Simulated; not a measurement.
**CdSe: pressure up to the limit of the methods**

The task here is to estimate one member of a computed series from the others.

Computed with an electronic-structure code (DFT r²SCAN, with the methods named in each step, unless a step's input says otherwise).

### The starting structure

It takes space group F-43m (No. 216, cubic). Conventional cell: a = 6.134 Å, b = 6.134 Å, c = 6.134 Å, α = 90.00°, β = 90.00°, γ = 90.00°. Cd (site symmetry -43m) has 4 Se at 2.66 Å in its first shell of neighbours. Around Se (site symmetry -43m) lie 4 Cd at 2.66 Å.

Structure file:

```cif
data_structure
_symmetry_space_group_name_H-M 'F-43m'
_symmetry_Int_Tables_number 216
_cell_length_a 6.1339
_cell_length_b 6.1339
_cell_length_c 6.1339
_cell_angle_alpha 90.000
_cell_angle_beta 90.000
_cell_angle_gamma 90.000
_cell_volume 230.78
loop_
_atom_site_label
_atom_site_type_symbol
_atom_site_symmetry_multiplicity
_atom_site_Wyckoff_symbol
_atom_site_fract_x
_atom_site_fract_y
_atom_site_fract_z
_atom_site_occupancy
Cd1 Cd 4 a 0.00000 0.00000 0.00000 1
Se1 Se 4 d 0.25000 0.25000 0.75000 1
```

The file gives the conventional cell by its symmetry; the runs use the cell typed in the input.

Whether this phase is the stable one at these pressures isn't tested.

Atoms are numbered in the order of the input: Cd1, Se2.

The first run:

The input, input.yaml:

```yaml
crystal:
  lattice:
    - [0.0, 3.0669407026, 3.0669407026]
    - [3.0669407026, 0.0, 3.0669407026]
    - [3.0669407026, 3.0669407026, 0.0]
  atoms:
    - { symbol: Cd, position: [0.0, 0.0, 0.0] }
    - { symbol: Se, position: [0.25, 0.25, 0.25] }
kpoints:
  mp_grid: { grid: [11, 11, 11] }
  band_path:
    path:
      - [0.0, 0.0, 0.0]
      - [-0.5, -0.5, 0.0]
      - [-0.375, -0.375, 0.25]
      - [-0.375, 0.0, 0.375]
      - [0.0, 0.0, 0.0]
      - [0.0, 0.0, 0.5]
      - [-0.5, -0.25, 0.25]
      - [-0.5, -0.5, 0.0]
    npoints: 14
scf:
  occupations: { method: fermi_dirac, width: 0.05 }
hamiltonian:
  xc: r2scan
  pseudopotentials: { kind: all_electron, lapw: { basis_error: 0.001 } }
output:
  forces: true
  stress: true
  eigenvalues: true
  populations: true
  dos: { projected: true, de: 0.2, e_range: [-14, 8] }
```

Run with:

```console
dft run input.yaml --threads 1 --pin off --max-ram 2048MiB --backend cpu --events-out ev --progress --plain --runs-dir out
```

Among the steps run: The reference volume, LAPW; Volume scaled by 1, crystal datasets; Volume scaled by 0.94, LAPW; Volume scaled by 0.88, LAPW; Volume scaled by 0.8, LAPW; Volume scaled by 0.72, LAPW; Volume scaled by 0.72, crystal datasets; Volume scaled by 0.64, LAPW; Volume scaled by 0.55, LAPW; Volume scaled by 0.55, crystal datasets.

One of the session's tables, all rows but one given; the rest of the session is left out.

```
          method  volume over the first  volume (Å³/atom)  pressure (GPa)  gap on the k mesh (eV)
            LAPW                      1            28.848           -0.01                    1.05
            LAPW                   0.94            27.117            3.66                    1.18
            LAPW                   0.88            25.386            8.81                    1.32
            LAPW                    0.8            23.078           19.13                    1.52
            LAPW                   0.72            20.771           35.85                    1.70
            LAPW                   0.64            18.463           63.81                    1.85
            LAPW                   0.55            15.866          121.08                    1.92
             PAW                      1                 ?               ?                       ?
             PAW                   0.94            27.117            3.66                    1.18
             PAW                   0.88            25.386            8.81                    1.32
             PAW                    0.8            23.078           19.12                    1.51
             PAW                   0.72            20.771           35.82                    1.69
             PAW                   0.64            18.463           63.77                    1.84
             PAW                   0.55            15.866          121.00                    1.90
PAW (core large)                   0.55            15.866          121.84                    1.93
crystal datasets                      1            28.848           -0.01                    1.05
crystal datasets                   0.72            20.771           35.85                    1.70
crystal datasets                   0.55            15.866          121.08                    1.92
```

Q: Estimate the row for PAW, 1 from the others.

**Answer.** volume (Å³/atom): 28.848; pressure (GPa): -0.01; gap on the k mesh (eV): 1.04.

Caveats from the session: Rows by PAW come from runs of the same series that aren't printed here. Warnings in the runs' records: crystal datasets made, datasets by core.

Time and hardware: 19 timed runs behind this (inputs of 2 atoms) took 10 to 70 s of wall time each (median 40 s), on one thread of Arm Neoverse V2. The hosts were shared with other jobs. The program was a development build.
